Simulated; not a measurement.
Computed with DFT PBE, scalar-relativistic, plane waves, PAW. Settings: cutoff 420 eV, Γ-centred meshes spaced at most about 0.3 Å⁻¹ (2π included), Gaussian smearing. No spin polarisation.

These are static total energies at zero pressure.

Two forms of Al2InSb3 were relaxed alike.

A.

Space group P3m1 (No. 156). a = 4.493 Å, b = 4.493 Å, c = 11.027 Å, α = 90.00°, β = 90.00°, γ = 120.00°
```csv
atom,site,symmetry,x,y,z
Al,1b,3m.,0.3333,0.6667,0.4111
Al,1c,3m.,0.6667,0.3333,0.0882
In,1a,3m.,0.0000,0.0000,0.7517
Sb,1a,3m.,0.0000,0.0000,0.0111
Sb,1b,3m.,0.3333,0.6667,0.6545
Sb,1c,3m.,0.6667,0.3333,0.3333
```

B.

Space group P3m1 (No. 156). a = 4.481 Å, b = 4.481 Å, c = 22.174 Å, α = 90.00°, β = 90.00°, γ = 120.00°
```json
{"atom": "Al", "site": "1a", "symmetry": "3m.", "x": "0.0000", "y": "0.0000", "z": "0.5001"}
{"atom": "Al", "site": "1c", "symmetry": "3m.", "x": "0.6667", "y": "0.3333", "z": "0.9997"}
{"atom": "Al", "site": "1c", "symmetry": "3m.", "x": "0.6667", "y": "0.3333", "z": "0.3384"}
{"atom": "Al", "site": "1c", "symmetry": "3m.", "x": "0.6667", "y": "0.3333", "z": "0.6614"}
{"atom": "In", "site": "1a", "symmetry": "3m.", "x": "0.0000", "y": "0.0000", "z": "0.1704"}
{"atom": "In", "site": "1a", "symmetry": "3m.", "x": "0.0000", "y": "0.0000", "z": "0.8319"}
{"atom": "Sb", "site": "1a", "symmetry": "3m.", "x": "0.0000", "y": "0.0000", "z": "0.2996"}
{"atom": "Sb", "site": "1a", "symmetry": "3m.", "x": "0.0000", "y": "0.0000", "z": "0.6223"}
{"atom": "Sb", "site": "1a", "symmetry": "3m.", "x": "0.0000", "y": "0.0000", "z": "0.9612"}
{"atom": "Sb", "site": "1c", "symmetry": "3m.", "x": "0.6667", "y": "0.3333", "z": "0.1214"}
{"atom": "Sb", "site": "1c", "symmetry": "3m.", "x": "0.6667", "y": "0.3333", "z": "0.4607"}
{"atom": "Sb", "site": "1c", "symmetry": "3m.", "x": "0.6667", "y": "0.3333", "z": "0.7830"}
```

Question: Which form is favoured at zero pressure, and by what margin per atom?

Answer: A is lower, by 9 meV/atom. A has Al and In ordered on zinc blende sites, space group P3m1 (No. 156), 32.1 Å³/atom and a gap of 0.44 eV on its mesh; B has Al and In ordered on wurtzite sites, space group P3m1 (No. 156), 32.1 Å³/atom and a gap of 0.42 eV. Counting Sb atoms around Al and In (those within 1.25 times the shortest such distance or 1.15 times the sum of covalent radii, 1.27 where that leaves under three), A and B both have Al 4, In 4. Both come from invented guesses. The lowest form computed isn't among them: it has Al and In ordered on zinc blende sites, space group I-4m2 (No. 119), 32.1 Å³/atom and lies 6 meV/atom below the best shown.

These runs have no spin–orbit coupling, which can matter for Sb. Kohn–Sham gaps at this level usually fall short of measured ones. The missing spin–orbit coupling can work the other way here. Cells relaxed within their symmetry can be saddle points. Some types were kept out of the candidates beforehand, so the set may lack a known form.
